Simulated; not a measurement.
Zincblende SnS, relaxed with r2SCAN, was run in a PAW code under altered settings. All numbers are computed, without spin polarisation but where a row says otherwise.

```xyz
2
Lattice="0.0000 3.2401 3.2401 3.2401 0.0000 3.2401 3.2401 3.2401 0.0000" Properties=species:S:1:pos:R:3 pbc="T T T"
Sn    0.0000    0.0000    0.0000
S     1.6201    1.6201    1.6201
```

The base run's other keys:
```yaml
kpoints:
  mp_grid: { grid: [4, 4, 4] }
hamiltonian:
  xc: hse06
scf:
  occupations: { method: fixed }
  n_extra_bands: 4
```

It takes 15 iterations with 1363 plane waves at 420 eV and 8 k points, and leaves a mean stress of +0.14 GPa. The gap over this mesh is 0.471 eV.

Outcomes, with energy and stress as changes against the base:
```csv
setting,outcome,ΔF (meV/atom),Δ mean stress (GPa),gap on the mesh (eV),iterations
"PBE hybrid, exx coeff 0.15, omega 0.5 1/Å",converged,–,+0.3,0.164,12
"PBE hybrid, exx coeff 0.5, omega 0.3 1/Å",converged,–,-0.4,0.618,20
"PBE hybrid, exx coeff 0.5, unscreened",converged,–,-0.4,2.187,19
"PBE hybrid, exx coeff 0.3, omega 0.2078 1/Å",converged,–,-0.1,0.553,15
scf.occupations: methfessel_paxton 0.5,converged,+1.4,-0.2,–,21
"kpoints.mp_grid.grid: [1, 1, 8]","converged, warned",+649,+6.1,4.261,15
```
A dash marks a value that wasn't obtained or can't be compared. Stress is positive in compression. Its mean hides that meshes of lower symmetry stress the axes unequally.

- PBE hybrid, exx coeff 0.15, omega 0.5 1/Å. That is 15 % exact exchange, screened with ω = 0.5 1/Å, against HSE06's 25 % screened at 0.208 1/Å. The mean stress moves by +0.3 GPa and the gap on the mesh by -0.307 eV (to 0.164). Totals of different functionals aren't comparable.
- PBE hybrid, exx coeff 0.5, omega 0.3 1/Å. That is 50 % exact exchange, screened with ω = 0.3 1/Å, against HSE06's 25 % screened at 0.208 1/Å. The mean stress moves by -0.4 GPa and the gap on the mesh by +0.147 eV (to 0.618). Totals of different functionals aren't comparable.
- PBE hybrid, exx coeff 0.5, unscreened. That is 50 % exact exchange, at all ranges, against HSE06's 25 % screened at 0.208 1/Å. The mean stress moves by -0.4 GPa and the gap on the mesh by +1.716 eV (to 2.187). Totals of different functionals aren't comparable.
- kpoints.mp_grid.grid: [1, 1, 8]. The free energy moves by +649 meV an atom, the mean stress by +6.1 GPa and the gap on the mesh by +3.790 eV (to 4.261). The mesh breaks the crystal's symmetry, so the stress, and any force that symmetry no longer fixes, lose it too. The gap changes mostly because other points are sampled; a mesh that misses a band edge overestimates it. The mesh is too coarse. Warned: symmetry narrowed by mesh.

No spin-orbit coupling is included; it can move band edges with weight on the heavy atoms by tenths of an eV.

The stress of a hybrid is loosely converged in these runs.

The meshes of the hybrids are coarse, so their gaps aren't converged to the digits shown.

Cost: 7 timed runs behind this (inputs of 2 atoms) took 13 to 30 s of wall time each (median 24 s), on 4 threads (processor not recorded). Among them: HSE06 single point, 22 s. Launch command: `dft run input.yaml --threads 4 --pin off --max-ram 3686MiB --backend cpu --events-out ev --progress --plain --runs-dir out`. The program was a development build.
